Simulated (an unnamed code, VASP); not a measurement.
**Rh in VASP and in the unnamed code**

File POSCAR:

```
Rh
1.0
    0.0000000000      2.5064467049      2.5064467049
    2.5064467049      0.0000000000      2.5064467049
    2.5064467049      2.5064467049      0.0000000000
Rh
2
Direct
    0.5000000000      0.5000000000      0.5000000000
    0.7500000000      0.7500000000      0.7500000000
```

Contents of INCAR.step1:

```
SYSTEM = Rh
  ALGO = Normal
  EDIFF = 1E-4
  ENCUT = 600
  GGA = PE
  ISMEAR = 0
  LASPH = .TRUE.
  LCHARG = .FALSE.
  LREAL = .FALSE.
  LWAVE = .TRUE.
  NELM = 80
  PREC = Accurate
  SIGMA = 0.1
```

Contents of INCAR.step2:

```
SYSTEM = Rh
  ALGO = Normal
  EDIFF = 1E-6
  EDIFFG = -0.04
  ENCUT = 600
  IBRION = 2
  ISIF = 3
  ISMEAR = 0
  ISTART = 1
  LASPH = .TRUE.
  LCHARG = .FALSE.
  LMIXTAU = .TRUE.
  LREAL = .FALSE.
  LWAVE = .FALSE.
  METAGGA = R2SCAN
  NELM = 80
  NSW = 90
  PREC = Accurate
  SIGMA = 0.1
```

The input KPOINTS:

```
k-points
0
G
  6 6 6
  0 0 0
```

Input for the unnamed code:

```yaml
crystal:
  lattice:
    - [0.0, 2.5064467049, 2.5064467049]
    - [2.5064467049, 0.0, 2.5064467049]
    - [2.5064467049, 2.5064467049, 0.0]
  atoms:
    - { symbol: Rh, position: [0.5, 0.5, 0.5] }
    - { symbol: Rh, position: [0.75, 0.75, 0.75] }
basis:
  ecutwfc: 500
kpoints:
  mp_grid: { grid: [6, 6, 6] }
hamiltonian:
  xc: r2scan
scf:
  occupations: { method: gaussian, width: 0.1 }
  lower_state_search: "off"
output:
  forces: true
  stress: true
  eigenvalues: true
relax:
  adjacent_minimum: "off"
  f_tol: 0.04
  max_steps: 70
  cell: { stress_tol: 0.4 }
```

Alike in both runs: task relaxation of cell and atoms; functional r2SCAN; k mesh 6 × 6 × 6; occupations gaussian, width 0.1 eV; no spin polarisation.

|  | VASP | unnamed code |
| --- | --- | --- |
| version | VASP 6.6.1 | unnamed code |
| potentials or method | VASP PAW PBE potentials, release 64 (Rh_pv) | scalar-relativistic, plane waves, PAW |
| plane-wave cutoff (eV) | 600 | 500 |
| valence electrons in the cell | 30 | 34 |

|  | VASP | unnamed code | unnamed code less VASP |
| --- | --- | --- | --- |
| gap on the k mesh at the Fermi level, each at its own relaxed structure (eV) | none | none | - |
| relaxed volume (Å³/atom) | 20.34 | 20.28 | -0.065 |
| relaxed cell length with the largest relative difference (Å) | 3.861 | 3.856 | -0.0042 |
| energy change over the relaxation (meV/atom) | -799 | -766 | +33.1 |

A gap of «none» marks a metal or a gap that the smearing closes. The two sets of potentials don't hold the same shells in valence.

Caveats: the k mesh is coarse (spacing up to 0.36 Å⁻¹), so the values aren't converged; the volume moved by over 15 %; the PAW data sets were made with another functional, which shifts forces and pressure a little (VASP).
